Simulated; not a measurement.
All numbers below come from DFT PBE, scalar-relativistic, plane waves, PAW. Cutoff 420 eV, Γ-centred meshes of about 0.25 Å⁻¹ or finer for metals and 0.3 Å⁻¹ for insulators (2π included), Gaussian smearing. No spin polarisation.

Relaxed structures of HfIn4SiO6, with energies over the first row. Coordination counts O atoms around Hf, In and Si (those within 1.25 times the shortest such distance or 1.15 times the sum of covalent radii; a plus sign parts nearer from farther groups; the shortest distance is added where it is long for a bond; a slash parts the counts of unlike sites).

| # | form | sites | V (Å³/atom) | coordination | ΔE (meV/atom) |
| --- | --- | --- | --- | --- | --- |
| 1 | P312 | Hf 1a; In 2h, 2i; Si 1c; O 6l | 21.2 | Hf 6, In 3/3 from 2.6 Å, Si 6 | 0 |
| 2 | C2 | Hf 2a; In 2b, 2a, 2b, 2b; Si 2a; O 4c, 4c, 4c | 15.8 | Hf 6, In 2 from 2.7 Å/6, Si 6 | 55 |
| 3 | P312 | Hf 1a; In 2g, 2i; Si 1c; O 6l | 20.5 | Hf 6, In 3/3 from 3.0 Å, Si 6 | 65 |

A further structure, relaxed alike:

```
Hf In Si O
1.0
     3.23032   -5.57768    0.00000
     3.23032    5.57768    0.00000
    -1.53896    0.00000    6.30872
Hf In Si O
1 4 1 6
Cartesian
  0.6435 0.0000 0.0575
  4.1037 -1.7301 0.0516
  4.1037 1.7301 0.0516
  1.7249 -1.8121 3.0533
  1.7249 1.8121 3.0533
  4.8344 0.0000 2.8088
  4.0111 -1.3765 2.4039
  4.0111 1.3765 2.4039
  -0.2667 0.0000 1.8610
  5.2559 0.0000 4.3880
  1.7387 -1.5806 0.4691
  1.7387 1.5806 0.4691
```

Question: Place it among the others.

Answer: It falls between rows 1 and 2, 15 meV/atom above row 1, with space group Cm (No. 8) and 18.9 Å³/atom. Counting O atoms around Hf, In and Si, this cell has Hf 4, In 3/3+1, Si 4 and row 1 has Hf 6, In 3/3 from 2.6 Å, Si 6. Hf has 4 O at 1.97–2.02 Å, 4 In at 3.46–3.66 Å and 2 Si at 3.57–3.63 Å; around In on its first site lie 3 O at 2.38–2.46 Å, 1 O at 3.26 Å, 1 Si at 3.34 Å, 2 In at 3.41–3.46 Å and 1 Hf at 3.46 Å; Si has 4 O at 1.63–1.66 Å; around O on a site of symmetry 1 lie 1 Si at 1.65 Å, 2 In at 2.38–2.42 Å, 3 O at 2.64–2.75 Å and 1 In at 2.65 Å; 4 more sites not described.

The k mesh leaves some 4 meV/atom of noise in the energy of each metallic cell. No dispersion correction is applied, so the spacing and binding between layers, chains or molecules are poorly described (P312 at 21.2 Å³/atom), and this can change margins and order among such cells. These runs have no spin–orbit coupling, which can matter for Hf. With atoms moved at random, row 1 came back. Row 2, row 3 and the further cell had no clear such test and can be saddle points.

Wall time of the runs, where recorded: PBE phonon run, 6.7 min on 15 threads; PBE cell relaxation (4 runs, 12 atoms), 70 s to 9.5 min each on one thread. They ran on AMD EPYC 7R43 (Zen 3). Launch command of the longest: `dft run input.yaml --threads 1 --pin off --max-ram 2816MiB --backend cpu --events-out ev --progress --plain --runs-dir out`. This isn't a like-for-like benchmark. The hosts were shared, so the times are rough. The program was a development build.
